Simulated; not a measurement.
## Zn started on an Al site next to an Al vacancy in zincblende AlAs, 63 atoms, charge −1

Level of theory: DFT, PBEsol, PAW, plane waves.

Command:

```sh
dft run in.yaml --threads 8 --pin off --max-ram 118750MiB --runs-dir r --events-out ev --progress --plain --backend cuda --devices 0, --max-vram 170GiB
```

The input less its lattice and atoms (starting moments on atoms near the defect: 1 μB in all):

```yaml
crystal:
  symmetry: { detect: false }
kpoints:
  mp_grid: { grid: [1, 1, 1], shift: [0.25, 0.25, 0.25] }
hamiltonian:
  xc: pbesol
total_charge: -1
magnetization:
  spin_polarized: true
scf:
  occupations: { method: fermi_dirac, width: 0.01 }
relax:
  f_tol: 0.03
  max_steps: 80
  escape_saddle: false
  adjacent_minimum: "off"
output:
  forces: true
  eigenvalues: true
  populations: true
  charged_corrections: { epsilon: 10.1 }
```

Start:

```
Al Zn As
1.0
    11.34820    0.00000    0.00000
     0.00000   11.34820    0.00000
     0.00000    0.00000   11.34820
Al Zn As
30 1 32
Direct
  0.99493 0.99880 0.99881
  0.99808 0.00006 0.50455
  0.99848 0.50012 0.99715
  0.00151 0.50027 0.49937
  0.50030 0.99941 0.00380
  0.49998 0.99927 0.50348
  0.50016 0.49884 0.99813
  0.24789 0.25022 0.00046
  0.25131 0.74969 0.00121
  0.25100 0.75471 0.50111
  0.75063 0.25050 0.00168
  0.75179 0.24779 0.49900
  0.74807 0.74851 0.99703
  0.75256 0.75446 0.50044
  0.24872 0.00155 0.24980
  0.25157 0.99883 0.75281
  0.24806 0.49989 0.25172
  0.25481 0.50012 0.74572
  0.74949 0.00026 0.25078
  0.75045 0.00006 0.74879
  0.74860 0.49941 0.24837
  0.74667 0.50128 0.74806
  0.00046 0.24876 0.24968
  0.00025 0.25221 0.75077
  0.99900 0.75172 0.25448
  0.00311 0.75047 0.74953
  0.50197 0.25156 0.24795
  0.50289 0.24947 0.74954
  0.50481 0.74760 0.24976
  0.50304 0.75199 0.75161
  0.50085 0.50005 0.49938
  0.12579 0.12586 0.12554
  0.12638 0.12497 0.62838
  0.12515 0.62408 0.12615
  0.12691 0.62721 0.62418
  0.62239 0.12471 0.12843
  0.62200 0.12575 0.62250
  0.62319 0.62435 0.12543
  0.62239 0.62420 0.62294
  0.37338 0.37469 0.12391
  0.37542 0.37439 0.62260
  0.37404 0.87427 0.12655
  0.37655 0.87679 0.62480
  0.87278 0.37592 0.12164
  0.87455 0.37599 0.62462
  0.87202 0.87422 0.12615
  0.87499 0.87579 0.62610
  0.37522 0.12228 0.37445
  0.37559 0.12403 0.87413
  0.37205 0.62489 0.37599
  0.37448 0.62510 0.87596
  0.87565 0.12337 0.37336
  0.87628 0.12638 0.87342
  0.87609 0.62566 0.37732
  0.87663 0.62473 0.87487
  0.12735 0.37681 0.37585
  0.12201 0.37373 0.87872
  0.12141 0.87647 0.37550
  0.12543 0.87329 0.87592
  0.62596 0.37380 0.37546
  0.62655 0.37639 0.87316
  0.62251 0.87848 0.37569
  0.62542 0.87411 0.87709
```

Steps:

```tsv
step	energy less the first (eV)	largest force component (eV/Å)
start	0.000	0.899
1	-0.495	0.173
2	-0.523	0.063
3	-0.525	0.026
```

A structure on the way, about -0.49 eV from the start:

```xyz
63
Lattice="11.3482 0.0000 0.0000 0.0000 11.3482 0.0000 0.0000 0.0000 11.3482" Properties=species:S:1:pos:R:3 pbc="T T T"
Al   11.3447    0.0114    0.0102
Al    0.0341    0.0322    5.7156
Al    0.0022    5.6719   11.3353
Al    0.0334    5.6389    5.6619
Al    5.6568    0.0082    0.0159
Al    5.6357    0.0225    5.6894
Al    5.6513    5.6654   11.3403
Al    2.8309    2.8535    0.0044
Al    2.8410    8.4980    0.0129
Al    2.8506    8.5021    5.6477
Al    8.5180    2.8570    0.0102
Al    8.5101    2.8481    5.6414
Al    8.5044    8.5048   11.3402
Al    8.4919    8.4805    5.7040
Al    2.8522    0.0449    2.8814
Al    2.8308    0.0446    8.4844
Al    2.8353    5.6660    2.8855
Al    2.8639    5.6269    8.4673
Al    8.5123    0.0156    2.8612
Al    8.5069    0.0046    8.5011
Al    8.4947    5.6408    2.8462
Al    8.4806    5.6790    8.4850
Al    0.0463    2.8567    2.8828
Al    0.0484    2.8440    8.4797
Al    0.0148    8.5158    2.8705
Al    0.0169    8.5035    8.5060
Al    5.6761    2.8538    2.8666
Al    5.6229    2.8516    8.4799
Al    5.6504    8.4915    2.8527
Al    5.6854    8.4935    8.5028
Zn    5.6535    5.6640    5.6347
As    1.4303    1.4296    1.4334
As    1.4970    1.5009    7.0238
As    1.4069    7.0807    1.4358
As    1.4277    7.0875    7.0910
As    7.0833    1.4251    1.4286
As    7.0819    1.4322    7.0853
As    7.0797    7.0902    1.4298
As    7.0418    7.0511    7.0810
As    4.2524    4.2567    1.4326
As    4.2246    4.2267    7.0174
As    4.2387    9.9412    1.4294
As    4.2448    9.9263    7.0968
As    9.9477    4.2529    1.4266
As    9.9324    4.2500    7.0919
As    9.9229    9.9309    1.4318
As    9.9274    9.9284    7.0870
As    4.2185    1.4868    4.3101
As    4.2478    1.4219    9.9356
As    4.2531    7.0879    4.2513
As    4.2387    7.0849    9.9175
As    9.9560    1.4188    4.2676
As    9.9410    1.4289    9.9186
As    9.9311    7.0802    4.2573
As    9.9287    7.0853    9.9236
As    1.4986    4.2035    4.3249
As    1.4241    4.2690    9.9248
As    1.4159    9.9518    4.2694
As    1.4234    9.9381    9.9297
As    7.0844    4.2589    4.2617
As    7.0775    4.2498    9.9153
As    7.0799    9.9343    4.2697
As    7.0832    9.9305    9.9363
```

End:

```xyz
63
Lattice="11.3482 0.0000 0.0000 0.0000 11.3482 0.0000 0.0000 0.0000 11.3482" Properties=species:S:1:pos:R:3 pbc="T T T"
Al    0.0078    0.0105    0.0125
Al    0.0422    0.0461    5.7174
Al   11.3459    5.6749    0.0018
Al    0.0321    5.6388    5.6780
Al    5.6713    0.0013    0.0002
Al    5.6374    0.0335    5.6791
Al    5.6697    5.6730   11.3451
Al    2.8379    2.8403    0.0068
Al    2.8456    8.5087   11.3472
Al    2.8377    8.5082    5.6533
Al    8.5072    2.8472   11.3469
Al    8.5056    2.8409    5.6529
Al    8.5077    8.5096    0.0062
Al    8.4802    8.4813    5.7101
Al    2.8608    0.0445    2.8866
Al    2.8230    0.0409    8.4670
Al    2.8438    5.6627    2.8821
Al    2.8464    5.6183    8.4730
Al    8.5168    0.0063    2.8586
Al    8.5067   11.3469    8.5061
Al    8.5067    5.6481    2.8445
Al    8.4877    5.6814    8.5000
Al    0.0448    2.8648    2.8884
Al    0.0382    2.8265    8.4673
Al    0.0049    8.5193    2.8582
Al   11.3443    8.5097    8.5061
Al    5.6635    2.8478    2.8807
Al    5.6170    2.8492    8.4735
Al    5.6456    8.5095    2.8448
Al    5.6800    8.4905    8.5005
Zn    5.6557    5.6612    5.6066
As    1.4242    1.4265    1.4361
As    1.5245    1.5282    7.0009
As    1.4104    7.0894    1.4307
As    1.4230    7.0923    7.0964
As    7.0879    1.4121    1.4300
As    7.0906    1.4255    7.0967
As    7.0896    7.0918    1.4274
As    7.0449    7.0471    7.0868
As    4.2575    4.2605    1.4273
As    4.2191    4.2206    7.0001
As    4.2471    9.9498    1.4249
As    4.2505    9.9251    7.0983
As    9.9482    4.2484    1.4264
As    9.9225    4.2536    7.0975
As    9.9293    9.9309    1.4257
As    9.9306    9.9328    7.0864
As    4.1947    1.5094    4.3392
As    4.2490    1.4139    9.9316
As    4.2486    7.0996    4.2537
As    4.2448    7.0778    9.9167
As    9.9507    1.4179    4.2679
As    9.9394    1.4166    9.9225
As    9.9301    7.0830    4.2610
As    9.9226    7.0885    9.9305
As    1.5121    4.1910    4.3463
As    1.4111    4.2527    9.9323
As    1.4147    9.9540    4.2688
As    1.4140    9.9420    9.9235
As    7.0963    4.2532    4.2551
As    7.0756    4.2469    9.9181
As    7.0816    9.9315    4.2615
As    7.0863    9.9259    9.9312
```

The run converged.

Time: 4.9 s of wall time on one NVIDIA GB200 with 8 processor threads, on a host shared with other runs; peak host memory 2.1 GiB.

Problem. How much energy did the relaxation gain, and which atom moved most?

Solution. 0.52 eV in 3 steps, from a start with small random displacements; atom 33 (As) moved 0.19 Å, the median atom 0.04 Å (drift of the whole cell removed).

The moment started at 1 μB and ended at 3.0 μB; no other spin state is shown. The one k point has no symmetry partners, which can distort the end along one axis.
